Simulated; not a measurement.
## Two states of NiF2

```
CELL_PARAMETERS angstrom
4.61920 0.00000 0.00000
0.00000 4.61920 0.00000
0.00000 0.00000 3.03644
ATOMIC_POSITIONS crystal
Ni 0.00000 0.00000 0.00000
Ni 0.50000 0.50000 0.50000
F 0.30400 0.30400 0.00000
F 0.69600 0.69600 0.00000
F 0.80400 0.19600 0.50000
F 0.19600 0.80400 0.50000
```

Method: r2SCAN; PAW, plane waves to 500 eV, 5×5×8 Γ-centred mesh, fermi-dirac occupations (width 0.1 eV), atoms fixed.

State A: Ni1 up, Ni2 up (collinear spin). State B: Ni1 up, Ni2 down (collinear spin).

Problem. Which state is lower, and how do they differ?

Solution. State B is lower by 11.4 meV an atom at zero smearing.

```tsv
state	free energy (meV/atom)	largest moment in a small sphere (μB)	net moment (μB/cell)	gap on mesh (eV)	pressure (GPa)	largest force (eV/Å)
A	11.4	1.73	4.00	2.49	3.6	0.11
B	0.0	1.70	0.00	3.09	3.1	0.15
```

Origin: a known structure type with other elements, at an estimated volume, so it need not be a known compound. Caveats: gaps of Fe, Co and Ni magnets come out low on these datasets; an odd or shifted mesh can miss the band edges, so this level's true gap may be smaller.

Run times: of two timed runs behind this (inputs of 6 atoms), the shorter took 71 s of wall time and the longer 1.7 min, on one thread (processor not recorded). The program was a development build.
